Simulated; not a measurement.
## Relaxation: RbVF3

Run with:

```bash
dft run input.yaml --threads 2 --pin off --max-ram 4096MiB --backend cpu --events-out ev --progress --plain --runs-dir out
```

Input:

```yaml
crystal:
  lattice:
    - [4.051884, 0.001152, -0.053849]
    - [0.001152, 4.177206, -0.031083]
    - [-0.053849, -0.031083, 4.095433]
  atoms:
    - { symbol: Rb, position: [0.009942, 0.996684, 0.970257] }
    - { symbol: F, position: [0.533254, 0.48135, 0.033308] }
    - { symbol: F, position: [0.015481, 0.504232, 0.564858] }
    - { symbol: F, position: [0.501382, 0.018724, 0.519781] }
    - { symbol: V, position: [0.484413, 0.473044, 0.499883] }
kpoints:
  mp_grid: { grid: [5, 4, 5], shift: [0.5, 0.0, 0.0] }
magnetization:
  spin_polarized: true
scf:
  occupations: { method: fermi_dirac }
  lower_state_search: "off"
hamiltonian:
  pseudopotentials: { kind: paw }
  xc: r2scan
basis:
  ecutwfc: 500
  fft_grid_basis: typed
relax:
  max_steps: 40
  cell: { p_target: 0.0 }
output:
  forces: true
  stress: true
  eigenvalues: true
  populations: true
  elf: true
  write_potential: true
  volumetric_format: npy
  dos:
    e_range: [-12, 8]
    de: 0.05
    projected: { site_lists: { F: [F], Rb: [Rb], V: [V] } }
  write_density: true
  bader: false
checkpoint:
  read: saved_state
```

Origin of the cell: a strained cell with displaced atoms, so it need not be a known compound.

The smearing width isn't typed, so it takes its default of 0.1 eV.

The saved state is a converged single point of the same cell, with its larger moments on V5 up.

Steps («new basis» is an SCF on plane waves selected anew at the same cell):

```tsv
step	ΔF (meV/atom)	max force component (eV/Å)	P (GPa)	volume (Å³)	SCF iterations	step was
1	0.0	2.211	8.85	69.30	7	accepted
2	-77.9	1.331	2.69	72.09	9	accepted
3	-120.1	0.008	0.77	72.29	8	accepted
4	-123.2	0.005	-0.03	72.98	7	accepted
5	-123.3	0.000	0.00	72.95	6	accepted
6	-123.8	0.000	-0.02	72.95	7	new basis
```

The starting structure.

Space group P1 (No. 1); the run's cell has a = 4.052 Å, b = 4.177 Å, c = 4.096 Å, α = 90.86°, β = 91.51°, γ = 89.96°. Shortest distances: F–V 1.90 Å, F–Rb 2.62 Å, F–F 2.78 Å, Rb–V 3.42 Å.

The relaxed structure.

Space group Pm-3m (No. 221); the run's cell has a = 4.179 Å, b = 4.178 Å, c = 4.178 Å, α = 89.99°, β = 89.99°, γ = 90.00°. Shortest distances: F–V 2.09 Å, F–F 2.95 Å, F–Rb 2.95 Å.

```yaml
crystal:
  lattice:
    - [4.17856, -0.00003, 0.00046]
    - [-0.00004, 4.17806, 0.00023]
    - [0.00046, 0.00023, 4.17846]
  atoms:
    - { symbol: Rb, position: [0.00889, 0.99480, 0.01762] }
    - { symbol: F, position: [0.50890, 0.49480, 0.01762] }
    - { symbol: F, position: [0.00889, 0.49481, 0.51763] }
    - { symbol: F, position: [0.50889, 0.99481, 0.51761] }
    - { symbol: V, position: [0.50889, 0.49481, 0.51761] }
```

- Free energy lowered by: 123.8 meV/atom
- Volume change: 5.26 %
- Final pressure: -0.02 GPa
- Relaxation steps listed: 6
- Formation energy (elements under the same functional, gases as molecules, uncorrected): -3.089 eV/atom
- Site moments at the end (small spheres, which read low): V5 +2.3 μB
- Total moment: 3.00 μB

Caveats: the magnetic state was chosen at the start cell and may not be the lowest after relaxing.

The run took 3.4 min on 2 threads of Arm Neoverse V1, with other jobs on the host, peak memory 0.6 GiB, from a saved density.
